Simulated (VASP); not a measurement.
A run of VASP 6.6.1 is set up as follows.

INCAR

```
SYSTEM = H7C3ClO
PREC = Accurate ; ENCUT = 400
EDIFF = 1E-7 ; ISMEAR = 0
SIGMA = 0.01 ; LREAL = .FALSE.
LASPH = .TRUE. ; NELM = 100
ALGO = Normal ; ISIF = 2
LWAVE = .FALSE. ; LCHARG = .FALSE.
GGA = PE ; IVDW = 12
IBRION = 2 ; NSW = 120
EDIFFG = -0.03 ; ISYM = 0
```

Contents of KPOINTS:

```
regular mesh
0
G
  1 1 1
  0 0 0
```

POSCAR

```
H7C3ClO
1.0
   15.1893732381      0.0000000000      0.0000000000
    0.0000000000     15.6893732381      0.0000000000
    0.0000000000      0.0000000000     16.1893732381
O C Cl H
1 3 1 7
Selective dynamics
Direct
    0.5646973735      0.6235944533      0.5528893092  F F F
    0.5552691294      0.5532998357      0.4999714069  T T T
    0.4742737558      0.4991418596      0.5210402174  T T T
    0.4694326487      0.4204812310      0.4666286034  T T T
    0.3734985972      0.3594924869      0.4904510550  T T T
    0.5125103215      0.6583809872      0.5495629452  T T T
    0.6152719980      0.5157937330      0.5079558347  T T T
    0.5516750394      0.5741494129      0.4351641180  T T T
    0.4147082161      0.5372999969      0.5126273346  T T T
    0.4778641769      0.4802657061      0.5858502218  T T T
    0.4648990298      0.4375046511      0.4014753937  T T T
    0.5258997137      0.3788380917      0.4763835600  T T T
```

Potentials or basis: VASP PAW PBE potentials, release 64 (O, C, Cl, H).

Run with:

```console
$ cat potpaw_PBE.64/O/POTCAR potpaw_PBE.64/C/POTCAR potpaw_PBE.64/Cl/POTCAR potpaw_PBE.64/H/POTCAR > POTCAR
$ mpirun -np 1 vasp_gam > vasp.out
```

Estimate the gap between the frontier levels.

5.61 eV.

Predict the energy gained by relaxing.

2.2 meV/atom.

Estimate the dispersion energy per atom.

-0.020 eV.

Step by step:
```csv
step,energy change (eV),largest force (eV/Å),pressure (GPa)
1,0.0000,0.8706,0.00
2,0.0309,1.7050,-0.06
3,-0.0139,0.6332,-0.03
4,-0.0177,0.4595,-0.05
5,-0.0180,0.4875,-0.04
6,-0.0210,0.3324,-0.05
7,-0.0211,0.3096,-0.06
8,-0.0227,0.2498,-0.06
9,-0.0228,0.2435,-0.06
10,-0.0238,0.1745,-0.05
11,-0.0239,0.1600,-0.05
12,-0.0243,0.1367,-0.05
13,-0.0243,0.1303,-0.05
14,-0.0247,0.1129,-0.05
15,-0.0248,0.0979,-0.05
16,-0.0250,0.0929,-0.06
17,-0.0252,0.0791,-0.06
18,-0.0252,0.0765,-0.06
19,-0.0253,0.0667,-0.06
20,-0.0255,0.0784,-0.06
21,-0.0256,0.0714,-0.06
22,-0.0257,0.0615,-0.06
23,-0.0258,0.0662,-0.06
24,-0.0258,0.0496,-0.06
25,-0.0259,0.0375,-0.06
```

Caveat: the cutoff is under 1.25 times the usual one of these potentials, so pressure, stress and relaxed cells hold a basis-set (Pulay) error. PBE gaps usually lie below the measured ones, often by a third to a half.

The PBE+D3(BJ) relaxation behind this (12 atoms in its input) needed 47 min of wall time on one MPI rank of Intel Xeon Platinum 8559C (Emerald Rapids). The host was shared, so the time is rough.
